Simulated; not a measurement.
Crystal: TiP.

```
Ti P
1.0
     0.00000    2.77530    2.77530
     2.77530    0.00000    2.77530
     2.77530    2.77530    0.00000
Ti P
1 1
Direct
  0.50000 0.50000 0.50000
  0.25000 0.25000 0.25000
```

The cell was built by a generator and needn't be a form met in nature.

* Program: an electronic-structure code
* Task: relaxation of cell and atoms
* Functional: HSEsol
* Potentials or basis: built-in PAW
* Cutoff: 420 eV (not typed: the program's choice for these potentials)
* k mesh: 4 × 4 × 4
* Occupations: fermi-dirac, width 0.05 eV
* Spin: no spin polarisation

At the start: volume 21.38 Å³/atom.

Where does the relaxation end?

It ends after 4 steps and the volume is 20.56 Å³/atom (-3.8 %); space group F-43m (No. 216, to 0.05 Å).

The path:
```
step  energy change (eV)  largest force (eV/Å)  volume (Å³)
   1              0.0000                0.0000        42.75
   2             -0.0193                0.0000        41.23
   3             -0.0194                0.0000        41.11
   4             -0.0192                0.0000        41.11
```

Final structure:
```
Ti P
1.0
     0.00000    2.73940    2.73940
     2.73940    0.00000    2.73940
     2.73940    2.73940    0.00000
Ti P
1 1
Direct
  0.50000 0.50000 0.50000
  0.25000 0.25000 0.25000
```

Caveat: the k mesh is coarse (spacing up to 0.49 Å⁻¹), so the values aren't converged, least of all with exact exchange; the plane-wave basis is chosen anew once the cell has moved, so the energies of steps on either side of that aren't comparable; the PAW data sets come from PBE, with cores solved anew for the run's functional, which leaves a small shift of forces and pressure.

Cost: a run of the HSEsol cell relaxation behind this (2 atoms in its input) took 24 s on 2 threads of Arm Neoverse V1, with a peak memory of 0.63 GiB. Command: `dft run input.yaml --threads 2 --pin off --max-ram 5632MiB --backend cpu --events-out ev --progress --plain --runs-dir out`. The host was shared with other jobs. The program was a development build.
